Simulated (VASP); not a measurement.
# SrO in VASP: work function with PBE+D3(BJ)

Aim: the work function of SrO with PBE+D3(BJ).

Everything below comes from runs of VASP 6.6.1. Logs are shortened: lines on timing, memory, paths and dates and some standing lists are left out, and cuts for length are marked.

**1. The slab as given**

The cell holds a slab with vacuum, 16 atoms: a = 3.648 Å, b = 5.158 Å, c = 26.766 Å, α = 90.00°, β = 90.00°, γ = 90.00°.

The cell was built by a generator and needn't be a form met in nature.

**2. Work function, PBE+D3(BJ)**

File INCAR:

```
PREC = Accurate ; ENCUT = 520
EDIFF = 1E-6 ; ISMEAR = 0
SIGMA = 0.03 ; LREAL = False
LASPH = True ; NELM = 60
ALGO = Fast ; ISIF = 2
LWAVE = False ; LCHARG = True
LDIPOL = True ; IDIPOL = 3
DIPOL = 0.5 0.5 0.500 ; GGA = PE
IVDW = 12 ; LVHAR = True
LVACPOTAV = True ; KPAR = 4
```

File KPOINTS:

```
regular mesh
0
Gamma
  7 5 1
```

File POSCAR:

```
SrO                                     
1.0
    3.6475679200      0.0000000000      0.0000000000
    0.0000000000      5.1584400000      0.0000000000
    0.0000000000      0.0000000000     26.7664854000
  Sr              O             
     8     8
Direct
     0.0000000000000000    0.0000000000000000    0.2638189896466691
     0.5000000000000000    0.5000000000000000    0.3269841463836451
     0.0000000000000000    0.0000000000000000    0.3981598281110273
     0.5000000000000000    0.5000000000000000    0.4656503248687723
     0.0000000000000000    0.0000000000000000    0.5343496751312277
     0.5000000000000000    0.5000000000000000    0.6018401718889725
     0.0000000000000000    0.0000000000000000    0.6730158536163549
     0.5000000000000000    0.5000000000000000    0.7361810103533306
     0.0000000000000000    0.5000000000000000    0.2679118516489008
     0.5000000000000000    0.0000000000000000    0.3240056029250568
     0.0000000000000000    0.5000000000000000    0.4004195032317460
     0.5000000000000000    0.0000000000000000    0.4637135622433484
     0.0000000000000000    0.5000000000000000    0.5362864377566515
     0.5000000000000000    0.0000000000000000    0.5995804967682541
     0.0000000000000000    0.5000000000000000    0.6759943970749435
     0.5000000000000000    0.0000000000000000    0.7320881483510991
```

Potentials or basis: VASP PAW PBE potentials, release 64 (Sr_sv, O).

On the command line:

```sh
$ cat potpaw_PBE.64/Sr_sv/POTCAR potpaw_PBE.64/O/POTCAR > POTCAR
$ mpirun -np 4 vasp_std > vasp.out
```

OUTCAR:

```text
PREC = Accurate
   ENCUT = 520
   EDIFF = 1E-6
   ISMEAR = 0
   LREAL = False
   LASPH = True
   NELM = 60
   ISIF = 2
   GGA = PE
   IVDW = 12
 IVDW          = 12

 ion  position               nearest neighbor table
   1  0.000  0.000  0.264-  10 2.43  10 2.43   9 2.58   9 2.58   2 3.58   2 3.58   2 3.58   2 3.58
                             3 3.60   3 5.12   3 5.12
   2  0.500  0.500  0.327-   9 2.41   9 2.41  10 2.58  10 2.58  11 2.68  11 2.68   1 3.58   1 3.58
                             1 3.58   1 3.58   3 3.69   3 3.69   3 3.69   3 3.69   4 3.71
   3  0.000  0.000  0.398-  12 2.53  12 2.53  11 2.58  11 2.58  10 2.70  10 2.70   1 3.60   4 3.64
                             4 3.64   4 3.64   4 3.64   5 3.65   2 3.69   2 3.69   2 3.69   2 3.69
   4  0.500  0.500  0.466-  11 2.52  11 2.52  12 2.58  12 2.58  13 2.63  13 2.63   3 3.64   3 3.64
                             3 3.64   3 3.64   6 3.65   5 3.66   5 3.66   5 3.66   5 3.66   2 3.71
   5  0.000  0.000  0.534-  14 2.52  14 2.52  13 2.58  13 2.58  12 2.63  12 2.63   6 3.64   6 3.64
                             6 3.64   6 3.64   3 3.65   4 3.66   4 3.66   4 3.66   4 3.66   7 3.71
   6  0.500  0.500  0.602-  13 2.53  13 2.53  14 2.58  14 2.58  15 2.70  15 2.70   8 3.60   5 3.64
                             5 3.64   5 3.64   5 3.64   4 3.65   7 3.69   7 3.69   7 3.69   7 3.69
   7  0.000  0.000  0.673-  16 2.41  16 2.41  15 2.58  15 2.58  14 2.68  14 2.68   8 3.58   8 3.58
                             8 3.58   8 3.58   6 3.69   6 3.69   6 3.69   6 3.69   5 3.71
   8  0.500  0.500  0.736-  15 2.43  15 2.43  16 2.58  16 2.58   7 3.58   7 3.58   7 3.58   7 3.58
                             6 3.60   6 5.12   6 5.12
   9  0.000  0.500  0.268-   2 2.41   2 2.41   1 2.58   1 2.58
  10  0.500  0.000  0.324-   1 2.43   1 2.43   2 2.58   2 2.58   3 2.70   3 2.70
  11  0.000  0.500  0.400-   4 2.52   4 2.52   3 2.58   3 2.58   2 2.68   2 2.68
  12  0.500  0.000  0.464-   3 2.53   3 2.53   4 2.58   4 2.58   5 2.63   5 2.63
  13  0.000  0.500  0.536-   6 2.53   6 2.53   5 2.58   5 2.58   4 2.63   4 2.63
  14  0.500  0.000  0.600-   5 2.52   5 2.52   6 2.58   6 2.58   7 2.68   7 2.68
  15  0.000  0.500  0.676-   8 2.43   8 2.43   7 2.58   7 2.58   6 2.70   6 2.70
  16  0.500  0.000  0.732-   7 2.41   7 2.41   8 2.58   8 2.58

  LATTYP: Found a simple orthorhombic cell.
 ALAT       =     3.6475679200
 B/A-ratio  =     1.4142135563
 C/A-ratio  =     7.3381732670

  Lattice vectors:

 A1 = (   3.6475679200,   0.0000000000,   0.0000000000)
 A2 = (   0.0000000000,   5.1584400000,   0.0000000000)
 A3 = (   0.0000000000,   0.0000000000,  26.7664854000)

Analysis of symmetry for initial positions (statically):
=====================================================================
 Subroutine PRICEL returns:
 Original cell was already a primitive cell.

 Routine SETGRP: Setting up the symmetry group for a
 simple orthorhombic supercell.

 Subroutine GETGRP returns: Found  8 space group operations
 (whereof  4 operations were pure point group operations)
 out of a pool of  8 trial point group operations.

The static configuration has the point symmetry C_2v.
 The point group associated with its full space group is D_2h.

Analysis of symmetry for dynamics (positions and initial velocities):
=====================================================================
 Subroutine PRICEL returns:
 Original cell was already a primitive cell.

 Routine SETGRP: Setting up the symmetry group for a
 simple orthorhombic supercell.

 Subroutine GETGRP returns: Found  8 space group operations
 (whereof  4 operations were pure point group operations)
 out of a pool of  8 trial point group operations.

The dynamic configuration has the point symmetry C_2v.
 The point group associated with its full space group is D_2h.

 Subroutine INISYM returns: Found  8 space group operations
 (whereof  4 operations are pure point group operations),
 and found     1 'primitive' translations

----------------------------------------------------------------------------------------

                                     Primitive cell

  volume of cell :     503.6318

  direct lattice vectors                    reciprocal lattice vectors
     3.647567920  0.000000000  0.000000000     0.274155279  0.000000000  0.000000000
     0.000000000  5.158440000  0.000000000     0.000000000  0.193857058  0.000000000
     0.000000000  0.000000000 26.766485400     0.000000000  0.000000000  0.037360153

  length of vectors
     3.647567920  5.158440000 26.766485400     0.274155279  0.193857058  0.037360153

  position of ions in fractional coordinates (direct lattice)
     0.000000000  0.000000000  0.263818990
     0.500000000  0.500000000  0.326984146
     0.000000000  0.000000000  0.398159828
     0.500000000  0.500000000  0.465650325
     0.000000000  0.000000000  0.534349675
     0.500000000  0.500000000  0.601840172
[... 8 lines left out ...]
     0.000000000  0.500000000  0.675994397
     0.500000000  0.000000000  0.732088148

  ion indices of the primitive-cell ions
   primitive index   ion index
                 1           1
                 2           2
                 3           3
                 4           4
                 5           5
                 6           6
[... 8 lines left out ...]
                15          15
                16          16

----------------------------------------------------------------------------------------

 KPOINTS: regular mesh

Automatic generation of k-mesh.
 Grid dimensions read from file:
 generate k-points for:    7    5    1

 Generating k-lattice:

  Cartesian coordinates                     Fractional coordinates (reciprocal lattice)
     0.039165040  0.000000000  0.000000000     0.142857143  0.000000000  0.000000000
     0.000000000  0.038771412  0.000000000     0.000000000  0.200000000  0.000000000
     0.000000000  0.000000000  0.037360153     0.000000000  0.000000000  1.000000000

  Length of vectors
     0.039165040  0.038771412  0.037360153

  Shift w.r.t. Gamma in fractional coordinates (k-lattice)
     0.000000000  0.000000000  0.000000000

 Subroutine IBZKPT returns following result:
 ===========================================

 Found     12 irreducible k-points:

 Following reciprocal coordinates:
            Coordinates               Weight
  0.000000  0.000000  0.000000      1.000000
  0.142857  0.000000  0.000000      2.000000
  0.285714  0.000000  0.000000      2.000000
  0.428571  0.000000  0.000000      2.000000
  0.000000  0.200000  0.000000      2.000000
  0.142857  0.200000  0.000000      4.000000
  0.285714  0.200000  0.000000      4.000000
  0.428571  0.200000  0.000000      4.000000
  0.000000  0.400000  0.000000      2.000000
  0.142857  0.400000  0.000000      4.000000
  0.285714  0.400000  0.000000      4.000000
  0.428571  0.400000  0.000000      4.000000
   k-points           NKPTS =     12   k-points in BZ     NKDIM =     12   number of bands    NBANDS=     76
   number of dos      NEDOS =    301   number of ions     NIONS =     16
   total plane-waves  NPLWV = 224000
   dimension x,y,z NGX =    28 NGY =   40 NGZ =  200
   dimension x,y,z NGXF=    56 NGYF=   80 NGZF=  400
   ions per type =               8   8
   NGX,Y,Z   is equivalent  to a cutoff of  12.76, 12.89, 12.42 a.u.
   NGXF,Y,Z  is equivalent  to a cutoff of  25.52, 25.78, 24.84 a.u.
 SYSTEM =  unknown system
   PREC   = accura    normal or accurate (medium, high low for compatibility)
   ISTART =      0    job   : 0-new  1-cont  2-samecut
   ICHARG =      2    charge: 1-file 2-atom 10-const
   ISPIN  =      1    spin polarized calculation?
   LNONCOLLINEAR =      F non collinear calculations
   LSORBIT =      F    spin-orbit coupling
   LASPH  =      T    aspherical Exc in radial PAW
   ENCUT  =  520.0 eV  38.22 Ry    6.18 a.u.   6.78  9.59 49.77*2*pi/ulx,y,z
   NELM   =     60;   NELMIN=  2; NELMDL= -5     # of ELM steps
   EDIFF  = 0.1E-05   stopping-criterion for ELM
   LREAL  =      F    real-space projection
[... 7 lines left out ...]
   TEBEG  =    0.0;   TEEND  =   0.0 temperature during run
   PSTRESS=    0.0 pullay stress
   NELECT =     128.0000    total number of electrons
   NUPDOWN=      -1.0000    fix difference up-down
   EMIN   =  10.00;   EMAX   =-10.00  energy-range for DOS
   EFERMI =   0.00;   METHOD = LEGACY
   ISMEAR =     0;   SIGMA  =   0.03  broadening in eV -4-tet -1-fermi 0-gaus
   EFERMI_NEDOS =   21; number of points for ismear=-14 and -15
   IALGO  =     68    algorithm
   IMIX   =      4    mixing-type and parameters
     AMIX     =   0.40;   BMIX     =  1.00
     AMIX_MAG =   1.60;   BMIX_MAG =  1.00
  volume/ion in A,a.u.               =      31.48       212.42
  Fermi-wavevector in a.u.,A,eV,Ry     =   1.036988  1.959623 14.630948  1.075344
  Thomas-Fermi vector in A             =   2.171405
   LORBIT       =      0    0 simple, 1 ext, 2 COOP (PROOUT), +10 PAW based schemes
   GGA     = PE    functional components
   LHFCALC =     F    Hartree Fock is set to
   AEXX    =    0.0000 exact exchange contribution
   IVDW    =    12    specifies the selected vdW correction
   LEPSILON=     F    determine dielectric tensor
   LRPA    =     F    only Hartree local field effects (RPA)
 non-spin polarized calculation
 RMM-DIIS sequential band-by-band and
 Gauss-broadening in eV      SIGMA  =   0.03
  energy-cutoff  :      520.00
  volume of cell :      503.63
 maximum number of plane-waves:     13606
 NGX is ok and might be reduce to    28
   NGX = 13   NGY = 19   NGZ = 99

 dipolmoment           0.000000      0.000000     -0.000000 electrons x Angstroem

 number of electron     128.0000032 magnetization

 dipolmoment           0.000000      0.000000      0.000000 electrons x Angstroem

 Free energy of the ion-electron system (eV)
  ---------------------------------------------------
  ext. energy  EPLUGINS =         0.00000000
  ---------------------------------------------------
  free energy    TOTEN  =       -93.70665880 eV

  energy without entropy =      -93.70665880  energy(sigma->0) =      -93.70665880

 E-fermi :  -0.0229     XC(G=0):  -6.0045

 val. band max:       -0.2495331177   @ k =   0.0000   0.0000   0.0000
 cond. band min:       1.5532943431   @ k =   0.0000   0.0000   0.0000
 fundamental gap:      1.8028274608
 Fermi energy:        -0.0228573165

 k-point     1 :       0.0000    0.0000    0.0000
  band No.  band energies     occupation
      1     -34.1642      2.00000
      2     -34.1642      2.00000
      3     -33.4058      2.00000
      4     -33.3977      2.00000
      5     -33.1261      2.00000
      6     -33.0512      2.00000
[... 68 lines left out ...]
     75       5.5041      0.00000
     76       5.5174      0.00000

 k-point     2 :       0.1429    0.0000    0.0000
  band No.  band energies     occupation
      1     -34.1559      2.00000
      2     -34.1559      2.00000
      3     -33.3958      2.00000
      4     -33.3888      2.00000
      5     -33.1158      2.00000
      6     -33.0479      2.00000
[... 68 lines left out ...]
     75       5.1554      0.00000
     76       5.5344      0.00000

 k-point     3 :       0.2857    0.0000    0.0000
  band No.  band energies     occupation
      1     -34.1370      2.00000
      2     -34.1370      2.00000
      3     -33.3730      2.00000
      4     -33.3687      2.00000
      5     -33.0906      2.00000
      6     -33.0427      2.00000
[... 700 lines left out ...]
     75       5.9188      0.00000
     76       6.0875      0.00000

 k-point    12 :       0.4286    0.4000    0.0000
  band No.  band energies     occupation
      1     -34.1207      2.00000
      2     -34.1207      2.00000
      3     -33.3519      2.00000
      4     -33.3515      2.00000
      5     -33.0559      2.00000
      6     -33.0505      2.00000
[... 68 lines left out ...]
     75       6.1209      0.00000
     76       6.4098      0.00000

------------------------ aborting loop because EDIFF is reached ----------------------------------------

 Edisp (eV)   -3.19822

 E8    (eV) :    -1.5834

  FORCE on cell =-STRESS in cart. coord.  units (eV):
  Direction    XX          YY          ZZ          XY          YZ          ZX
  --------------------------------------------------------------------------------------
  -------------------------------------------------------------------------------------
  Total       4.46902    -7.13936    -0.21829     0.00000     0.00000     0.00000
  in kB      14.21706   -22.71207    -0.69444     0.00000     0.00000     0.00000
  external pressure =       -3.06 kB  Pullay stress =        0.00 kB

 VOLUME and BASIS-vectors are now :
 -----------------------------------------------------------------------------
  energy-cutoff  :      520.00
  volume of cell :      503.63
      direct lattice vectors                 reciprocal lattice vectors
     3.647567920  0.000000000  0.000000000     0.274155279  0.000000000  0.000000000
     0.000000000  5.158440000  0.000000000     0.000000000  0.193857058  0.000000000
     0.000000000  0.000000000 26.766485400     0.000000000  0.000000000  0.037360153

 POSITION                                       TOTAL-FORCE (eV/Angst)
 -----------------------------------------------------------------------------------
      0.00000      0.00000      7.06151         0.000000      0.000000     -0.003158
      1.82378      2.57922      8.75222         0.000000      0.000000     -0.001283
      0.00000      0.00000     10.65734         0.000000      0.000000      0.001334
      1.82378      2.57922     12.46382         0.000000      0.000000     -0.007321
      0.00000      0.00000     14.30266         0.000000      0.000000      0.007321
      1.82378      2.57922     16.10915         0.000000      0.000000     -0.001334
[... 8 lines left out ...]
      0.00000      2.57922     18.09399         0.000000      0.000000     -0.000147
      1.82378      0.00000     19.59543         0.000000      0.000000     -0.005801
 -----------------------------------------------------------------------------------
    total drift:                                0.000000      0.000000      0.000000

  FREE ENERGIE OF THE ION-ELECTRON SYSTEM (eV)
  ---------------------------------------------------
  free  energy   TOTEN  =       -96.9048776131 eV

  energy  without entropy=      -96.9048776131  energy(sigma->0) =      -96.90487761

 vacuum level on the upper side and lower side of the slab         2.904         2.904
```

Run time: 4.9 min. Hardware: 4 MPI ranks of AMD EPYC 9R14 (Zen 4), shared host; peak memory 0.67 GiB.

Results:

| Item | Value |
| --- | --- |
| Free energy | -96.9049 eV |
| Largest force | 0.007 eV/Å |
| Band gap on the k mesh | 1.80 eV, direct |
| Dispersion energy per atom | -0.200 eV |
| Ionisation potential of the upper face | 3.15 eV |

Forces in eV/Å, atoms in the order of the input:
```
Sr   0.000  0.000 -0.003
Sr   0.000  0.000 -0.001
Sr   0.000  0.000  0.001
Sr   0.000  0.000 -0.007
Sr   0.000  0.000  0.007
Sr   0.000  0.000 -0.001
Sr   0.000  0.000  0.001
Sr   0.000  0.000  0.003
O    0.000  0.000  0.006
O    0.000  0.000  0.000
O    0.000  0.000  0.001
O    0.000  0.000 -0.006
O    0.000  0.000  0.006
O    0.000  0.000 -0.001
O    0.000  0.000  0.000
O    0.000  0.000 -0.006
```
